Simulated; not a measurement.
## HfNbF3: competing structures

These are results of DFT PBE, scalar-relativistic, plane waves, PAW, not measurements. Settings: cutoff 420 eV, Γ-centred meshes spaced at most about 0.3 Å⁻¹, and about 0.25 Å⁻¹ or finer for metals (2π included), Gaussian smearing. Spin is collinear in cells that carry moments; the others ran without spin or lost their moments.

Energies over the elements count from the elements' standard structures at the same level (F₂ as a molecule), with no fitted energy shifts.

All energies are static (0 K, no zero-point motion). The comparison covers the computed candidates alone. These runs have no spin–orbit coupling, which can matter for Hf. Kohn–Sham gaps at this level usually fall short of measured ones. A magnetic state wasn't ruled out in cells without spin, among them R-3m, P6/mmm at 18.4 Å³/atom. The magnetic state reached may not be the lowest.

Invented guesses were relaxed alike, and ends that match in structure, energy and magnetic state were merged. ΔE counts from the first row. Coordination counts F atoms around Hf and Nb (those within 1.25 times the shortest such distance or 1.15 times the sum of covalent radii, 1.27 where that leaves under three; a plus sign parts nearer from farther groups; the shortest distance is added where it exceeds 1.18 times the sum of covalent radii). The ends were matched against large subsets of the Crystallography Open Database and the Materials Project, so a missing match doesn't prove that a structure is unreported.

| # | reached from | type and space group | atoms | Å³/atom | coordination | ΔE (meV/atom) | gap on mesh (eV) | moments | in databases |
| --- | --- | --- | --- | --- | --- | --- | --- | --- | --- |
| 1 | ZrPbO3 type (Amm2) | Amm2 (No. 38) | 5 | 14.9 | Hf 4, Nb 4+1 | 0 | 0.35 | none | no match |
| 2 | random cell | R-3m (No. 166) | 5 | 13.5 | Hf 6, Nb 6 | 483 | 0.00 | none | no match |
| 3 | AlFe3H type (Pm-3m) | cubic perovskite, Pm-3m (No. 221) | 5 | 16.3 | Hf 6, Nb 12 from 3.1 Å | 817 | 0.00 | parallel, 3.0 μB | no match |
| 4 | random cell | P6/mmm (No. 191) | 5 | 20.3 | Hf 6, Nb 12 from 3.7 Å | 973 | 0.00 | parallel, 2.7 μB | no match |
| 5 | ErBPd3 type (Pm-3m) | cubic perovskite, Pm-3m (No. 221) | 5 | 16.6 | Hf 12 from 3.1 Å, Nb 6 | 1122 | 0.00 | parallel, 1.3 μB | no match |
| 6 | random cell | P6/mmm (No. 191) | 5 | 18.4 | Hf 12 from 3.5 Å, Nb 6 | 1277 | 0.00 | none | no match |

The lowest: Space group Amm2 (No. 38), orthorhombic, a = 2.952 Å, b = 7.542 Å, c = 6.677 Å. Around Hf lie 4 F at 2.21–2.24 Å, 2 Nb at 2.81 Å and 2 Hf at 2.95 Å; Nb is surrounded by 4 F at 2.24 Å, 1 F at 2.60 Å, 2 Hf at 2.81 Å and 2 Nb at 2.95 Å; F on a site of symmetry m has 1 Hf at 2.21 Å and 2 Nb at 2.24 Å; around F on a site of symmetry mm2 lie 2 Hf at 2.24 Å and 1 Nb at 2.60 Å. Its energy over the elements is −2.081 eV/atom. It lies below the elements, which doesn't yet make it stable against other compounds or structures. An observed structure of this formula, if there is one, may be missing.

```
Hf Nb F
1.0
     2.95201    0.00000    0.00000
     0.00000    3.77080    3.33858
     0.00000   -3.77080    3.33858
Hf Nb F
1 1 3
Cartesian
  1.4760 0.0000 1.8335
  0.0000 0.0000 6.1166
  1.4760 2.1693 2.2576
  1.4760 -2.1693 2.2576
  0.0000 0.0000 3.5132
```

The second: Space group R-3m (No. 166), trigonal, a = 4.680 Å, c = 10.709 Å. Hf has 6 F at 2.24 Å and 6 Nb at 3.24 Å; Nb has 6 F at 2.34 Å and 6 Hf at 3.24 Å; F is surrounded by 2 Hf at 2.24 Å, 2 Nb at 2.34 Å and 4 F at 2.34 Å. Counting F atoms around Hf and Nb, the first has Hf 4, Nb 4+1 and the second has Hf 6, Nb 6. Cells relaxed within their symmetry can be saddle points. Some candidate types were left out of the draw beforehand, so a known form may be missing.
